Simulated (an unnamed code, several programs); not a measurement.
An ordered 8-atom cell of BeCd₃S₄ on the zincblende lattice (P-43m), relaxed with r2SCAN in the unnamed code (plane waves, PAW): the symmetry is P-43m (No. 215, cubic); conventional cell a = 5.616 Å, 22.14 Å³ an atom. Be has 4 S at 2.16 Å; S has 1 Be at 2.16 Å and 3 Cd at 2.54 Å; Cd has 4 S at 2.54 Å. The cell was then scaled with its shape and fractional coordinates held, which makes it stiffer than a relaxed compression. Spin-unpolarised throughout. Whether this structure exists isn't addressed.

```csv
V (Å³/atom),E (meV/atom)
20.813,18.80
21.477,4.39
22.141,0.00
23.469,15.53
```

Q: Pass a cubic E = c₀ + c₁u + c₂u² + c₃u³, with u = V − 21.975 Å³, through these points.

A: c₀ = 0.24, c₁ = -3.087, c₂ = 10.141, c₃ = -0.8184 (meV and Å³).

Q: Where is the minimum, and what bulk modulus follows?

A: dE/du = 0 at u = +0.155, so V₀ = 22.13 Å³. B = V₀ d²E/dV² = 22.13 × (2c₂ + 6c₃u) = 22.13 × 19.519 = 432 meV/Å³, and 1 meV/Å³ is 0.16022 GPa: 69 GPa. A third-order Birch-Murnaghan fit to all five points gives 22.13 Å³ and 69 GPa.

Q: Predict the energy and the pressure at the withheld volume, 22.805 Å³.

A: With u = +0.830: E ≈ 4.20 meV and P = −dE/dV ≈ -1.93 GPa. The run gives 4.12 meV and, from its stress, -1.92 GPa.

Time and hardware: 5 of the runs behind this (r2SCAN single point; inputs of 8 atoms) took 7.2 to 7.5 s of wall time each (median 7.5 s), on 2 threads of Arm Neoverse V2. Launch command: `dft run input.yaml --threads 2 --pin off --max-ram 3686MiB --backend cpu --events-out ev --progress --plain --runs-dir out`. The hosts were shared with other jobs. The unnamed code was a development build.
